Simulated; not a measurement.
These are results of DFT PBE, scalar-relativistic, plane waves, PAW, and for the lanthanide a 4f-in-core norm-conserving potential, in the program, not measurements. Settings: cutoff 630 eV, Γ-centred meshes spaced at most about 0.3 Å⁻¹, and about 0.25 Å⁻¹ or finer for metals (2π included), Gaussian smearing. No spin polarisation.

All energies are static (0 K, no zero-point motion).

Task: Which of these relaxed structures of DyGaH4 is the lowest in energy?
1.

```xyz
6
Lattice="3.5360 0.0000 0.0000 -1.7680 3.0622 0.0000 0.0000 0.0000 5.7811" Properties=species:S:1:pos:R:3 pbc="T T T"
Dy    0.0000    0.0000    2.8905
Ga    0.0000    0.0000    0.0000
H     0.0000    2.0415    1.7948
H     1.7680    1.0207    1.7948
H     1.7680    1.0207    3.9863
H     0.0000    2.0415    3.9863
```

2.

```xyz
6
Lattice="0.0000 3.1211 3.1211 3.1211 0.0000 3.1211 3.1211 3.1211 0.0000" Properties=species:S:1:pos:R:3 pbc="T T T"
Dy    0.0000    0.0000    0.0000
Ga    1.5605    1.5605    1.5605
H     2.3102    3.9319    2.3102
H     2.3102    2.3102    3.9319
H     3.9319    2.3102    2.3102
H     3.9319    3.9319    3.9319
```

3.

```xyz
6
Lattice="3.1565 0.0000 0.0000 0.0000 3.1565 0.0000 0.0000 0.0000 6.5936" Properties=species:S:1:pos:R:3 pbc="T T T"
Dy    1.5783    1.5783    3.2968
Ga    1.5783    1.5783    0.0000
H     0.0000    0.0000    4.3686
H     0.0000    0.0000    2.2250
H     0.0000    0.0000    3.2968
H     0.0000    0.0000    0.0000
```

Result: 1. The next of these, cell 3, lies 286 meV/atom higher. Forms: cell 1 P6/mmm; cell 3 P4/mmm; cell 2 F-43m. Counting H atoms around Dy and Ga (those within 1.25 times the shortest such distance or 1.15 times the sum of covalent radii, 1.27 where that leaves under three; a plus sign parts nearer from farther groups; the shortest distance is added where it exceeds 1.18 times the sum of covalent radii): cell 1 has Dy 12, Ga 12 from 2.7 Å; cell 3 has Dy 4+8, Ga 4 from 2.2 Å; cell 2 has Dy 12, Ga 12 from 2.6 Å. All come from invented guesses. Even the lowest of the cells shown lies +0.03 eV/atom against the elements.

With hydrogen, zero-point motion can shift such differences by 10 meV/atom or more. Cells relaxed within their symmetry can be saddle points. Some candidate types were left out of the draw beforehand, so a known form may be missing.

The lanthanide is trivalent by construction, without f bands, f moments or other valences. The reference runs of the other elements, and any phases without the lanthanide, used 420 eV, which shifts energies against them by under 10 meV/atom. The lanthanide's reference is the lowest of its hcp, dhcp and fcc cells.
